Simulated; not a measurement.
**PdSb (rocksalt): response to moved atoms and strain**

How does PdSb (rocksalt) push back when it is distorted? Each run changes the relaxed cell in one way. The cell was built by placing the elements on the sites of a structure type; the runs don't test whether it is the stable form.

Computed with an electronic-structure code (DFT PBEsol, scalar-relativistic, plane waves, PAW, unless a step's input says otherwise).

3 further runs of the same task are left out: 3 set aside as unsound or not needed.

### Step 1. The system as given

It takes space group Fm-3m (No. 225, cubic). Conventional cell: a = 5.463 Å, b = 5.463 Å, c = 5.463 Å, α = 90.00°, β = 90.00°, γ = 90.00°. Pd (site symmetry m-3m) has 6 Sb at 2.73 Å as nearest neighbours. Around Sb (site symmetry m-3m) lie 6 Pd at 2.73 Å.

As a file:

```
Pd Sb
1.0
     0.00000    2.73155    2.73155
     2.73155    0.00000    2.73155
     2.73155    2.73155    0.00000
Pd Sb
1 1
Direct
  0.50000 0.50000 0.50000
  0.00000 0.00000 0.00000
```

An earlier run at PBEsol left this cell at 20.381 Å³/atom and 0.00 GPa (10×10×10 mesh).

The changes: atom 2 (Sb) moved 0.08 Å along y; strain e3 = -0.02, atoms carried along.

### Step 2. Atom 2 (Sb) moved 0.08 Å along y

input.yaml

```yaml
crystal:
  lattice:
    - [0.0, 2.7315458328, 2.7315458328]
    - [2.7315458328, 0.0, 2.7315458328]
    - [2.7315458328, 2.7315458328, 0.0]
  atoms:
    - { symbol: Pd, position: [0.5, 0.5, 0.5] }
    - { symbol: Sb, position: [0.0146437228, -0.0146437228, 0.0146437228] }
basis:
  ecutwfc: 420
  ecutrho_ratio: 4
kpoints:
  mp_grid: { grid: [10, 10, 10] }
hamiltonian:
  xc: pbesol
scf:
  occupations: { method: gaussian, width: 0.05 }
output:
  forces: true
  stress: true
  eigenvalues: true
  write_density: true
  write_potential: true
  elf: true
  volumetric_format: npy
```

On the command line:

```bash
dft run input.yaml --threads 4 --pin off --max-ram 4096MiB --backend cpu --events-out ev --progress --plain --runs-dir out
```

The runs that follow: Strain e3 = -0.02, atoms carried along.

**Question.** What will these runs give? Wanted: for each run, change; change of free energy; largest force; largest change of stress.

**Answer**, as computed:

| change | change of free energy (meV/atom) | largest force (eV/Å) | largest change of stress (GPa) |
| --- | --- | --- | --- |
| atom 2 (Sb) moved 0.08 Å along y | 6.01 | 0.308 | 0.90 |
| strain e3 = -0.02, atoms carried along | 6.34 | 0.000 | 5.01 |

Moving atom 2 by 0.08 Å meets a restoring force of 0.308 eV/Å along the move, a force constant of about 3.9 eV/Å². The strain e3 = -0.02 changes that stress component by +5.01 GPa (compression positive), a ratio of 251 GPa; that is a secant over a finite strain with the atoms carried along, not the elastic constant. No change lowers the energy by more than 0.5 meV/atom; other distortions weren't tried. Spin–orbit coupling is left out, though the cell holds Sb; it can open a gap where p bands cross.

Run times: 3 timed runs behind this (PBEsol single point; inputs of 2 atoms) took 2.3 to 5.3 s of wall time each, on 4 threads of Arm Neoverse N1. The hosts were shared, and the program was a development build.
